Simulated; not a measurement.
The calculation used an electronic-structure code, DFT PBE, scalar-relativistic, plane waves, PAW. Settings: cutoff 420 eV, Γ-centred meshes spaced at most about 0.3 Å⁻¹, and about 0.25 Å⁻¹ or finer for metals (2π included), Gaussian smearing. No spin polarisation in the final relaxations.

Temperature and zero-point effects are left out.

Two relaxed structures of SnPb3S4:

A.

```xyz
8
Lattice="5.9732 0.0000 0.0000 0.0000 5.9732 0.0000 0.0000 0.0000 5.9732" Properties=species:S:1:pos:R:3 pbc="T T T"
Sn    0.0000    0.0000    0.0000
Pb    2.9866    2.9866    0.0000
Pb    0.0000    2.9866    2.9866
Pb    2.9866    0.0000    2.9866
S     0.0000    0.0000    2.9866
S     2.9866    0.0000    0.0000
S     0.0000    2.9866    0.0000
S     2.9866    2.9866    2.9866
```

B.

```xyz
8
Lattice="-2.9864 2.9864 5.9721 2.9864 -2.9864 5.9721 2.9864 2.9864 -5.9721" Properties=species:S:1:pos:R:3 pbc="T T T"
Sn    0.0000    0.0000    5.9721
Pb    0.0000    2.9864    2.9860
Pb    2.9864    0.0000    2.9860
Pb    0.0000    0.0000    0.0000
S     2.9864    0.0000    0.0000
S     0.0000    0.0000    8.9090
S     0.0000    2.9864    0.0000
S     0.0000    0.0000    3.0351
```

**Question.** Which placement of the atoms is lower in energy, and by how much?

**Answer.** They are level within the accuracy (under 1 meV/atom apart). The two share one framework of sites and differ in which element sits where. A has Sn and Pb ordered on rock salt sites, space group Pm-3m (No. 221), 26.6 Å³/atom and no gap on its mesh; B has Sn and Pb ordered on rock salt sites, space group I4/mmm (No. 139), 26.6 Å³/atom and no gap. Counting S atoms around Pb and Sn (those within 1.25 times the shortest such distance or 1.15 times the sum of covalent radii; the shortest distance is added where it is long for a bond), A has Sn 6 from 3.0 Å, Pb 6 from 3.0 Å and B has Sn 6 from 2.9 Å, Pb 6 from 3.0 Å. In A, Sn is surrounded by 6 S at 2.99 Å; Pb is surrounded by 6 S at 2.99 Å; around S on a site of symmetry 4/mmm lie 2 Sn at 2.99 Å and 4 Pb at 2.99 Å; 1 more site not described. In B, Sn is surrounded by 6 S at 2.94–2.99 Å; Pb on a site of symmetry -4m2 has 6 S at 2.99 Å; S on a site of symmetry mmm has 4 Pb at 2.99 Å and 2 Sn at 2.99 Å; 2 more sites not described. Both come from invented guesses.

These runs have no spin–orbit coupling, which can matter for Pb. The zero gap of Pm-3m may come from the functional, which often closes small gaps. Cells relaxed within their symmetry can be saddle points.

Of two of the runs behind this (PBE cell relaxation; inputs of 8 atoms), the shorter needed 2.1 min of wall time and the longer 5.1 min, on one thread of Intel Xeon at 2.5 GHz (Skylake/Cascade Lake). Launch command: `dft run input.yaml --threads 1 --pin off --max-ram 2560MiB --backend cpu --events-out ev --progress --plain --runs-dir out`. The hosts were shared, and the program was a development build.
